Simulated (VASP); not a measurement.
# CdTe in VASP: one cell, several levels of theory

Aim: gap, levels, forces and stress of CdTe in the zincblende structure, under +2.0 % biaxial strain in the (111) plane, free along [111] at fixed geometry. Runs: PBE, r2SCAN. The results are then set beside those of the unnamed code for the same cell.

Program: VASP 6.6.1. PAW datasets, plane waves. Spin-unpolarised throughout; all numbers are computed.

## 1. The structure to begin with

The cell comes from an earlier relaxation with r2SCAN in another program, then strained, with the atoms relaxed again.

It is trigonal, R3m (No. 160); conventional cell a = 4.731 Å, c = 11.176 Å, 36.11 Å³ an atom. Around Cd lie 4 Te at 2.85–2.87 Å; around Te lie 4 Cd at 2.85–2.87 Å.

Coordinates:

```xyz
2
Lattice="-0.0796 3.2660 3.2660 3.2660 -0.0796 3.2660 3.2660 3.2660 -0.0796" Properties=species:S:1:pos:R:3 pbc="T T T"
Cd   -0.0151   -0.0151   -0.0151
Te    1.6282    1.6282    1.6282
```

## 2. PBE

Contents of INCAR:

```
ENCUT = 520.000000
SIGMA = 0.020000
EDIFF = 1.00e-07
GGA = PE
PREC = Accurate
IBRION = -1
ISIF = 2
ISMEAR = -1
NBANDS = 16
NELM = 120
NSW = 0
LASPH = .TRUE.
LCHARG = .FALSE.
LWAVE = .FALSE.
LREAL = .FALSE.
```

Contents of KPOINTS:

```
KPOINTS created by Atomic Simulation Environment
0
Gamma
6 6 6
0 0 0
```

Contents of KPOINTS_OPT:

```
special points
6
Reciprocal
0.0000000000 0.0000000000 0.0000000000 1
-0.5000000000 -0.5000000000 0.0000000000 1
-0.3750000000 -0.3750000000 0.2500000000 1
-0.3750000000 0.0000000000 0.3750000000 1
0.0000000000 0.0000000000 0.5000000000 1
-0.5000000000 -0.2500000000 0.2500000000 1
```

Contents of POSCAR:

```
Cd Te
 1.0000000000000000
    -0.0795542853000000    3.2659999331999998    3.2659999331999998
     3.2659999331999998   -0.0795542853000000    3.2659999331999998
     3.2659999331999998    3.2659999331999998   -0.0795542853000000
 Cd  Te
   1   1
Cartesian
 -0.0151044151085499 -0.0151044151085499 -0.0151044151085499
  1.6282158103835500  1.6282158103835500  1.6282158103835500
```

The run uses the recommended PBE PAW datasets (18 valence electrons a neutral cell).

Run with:

```console
$ mpirun -np 1 vasp_std
```

## 3. Single point with r2SCAN

Contents of INCAR:

```
ENCUT = 520.000000
SIGMA = 0.010000
EDIFF = 1.00e-07
ALGO = Normal
METAGGA = R2SCAN
PREC = Accurate
IBRION = -1
ISIF = 2
ISMEAR = 0
NBANDS = 16
NELM = 120
NSW = 0
LASPH = .TRUE.
LCHARG = .FALSE.
LWAVE = .FALSE.
LREAL = .FALSE.
```

KPOINTS is that of step 2.

KPOINTS_OPT is that of step 2.

POSCAR is that of step 2.

What does the calculation give? Wanted: for each run, gap; pressure; the unnamed code: gap; the unnamed code: pressure.

**Answer**, as computed:

```
 level  gap (eV)  pressure (GPa)  unnamed: gap (eV)  unnamed: pressure (GPa)
   PBE      0.50            0.22              0.50                    0.12
r2SCAN      0.97           -0.83              0.98                   -0.92
```

In words: The gap spans 0.50 eV (PBE) to 0.97 eV (r2SCAN). Spin-orbit coupling is left out, though the cell holds Te (Z = 52); in an element this heavy it can shift bands and gaps by tenths of an eV. The pressure is highest with PBE (0.2 GPa) and lowest with r2SCAN (-0.8 GPa), which orders the cells that they would relax to. The two programs agree on the gap within 0.02 eV, far less than the spread between functionals. Datasets and cutoffs are each program's own. VASP's cell holds 18 valence electrons and the unnamed code's 36.

Wall-clock times with 2 atoms in the input: PBE single point, 49 s; r2SCAN single point, 2.3 min. They ran on one MPI rank of Intel Xeon Platinum 8488C. The times give a sense of scale, and aren't a controlled comparison. The hosts were shared with other jobs.
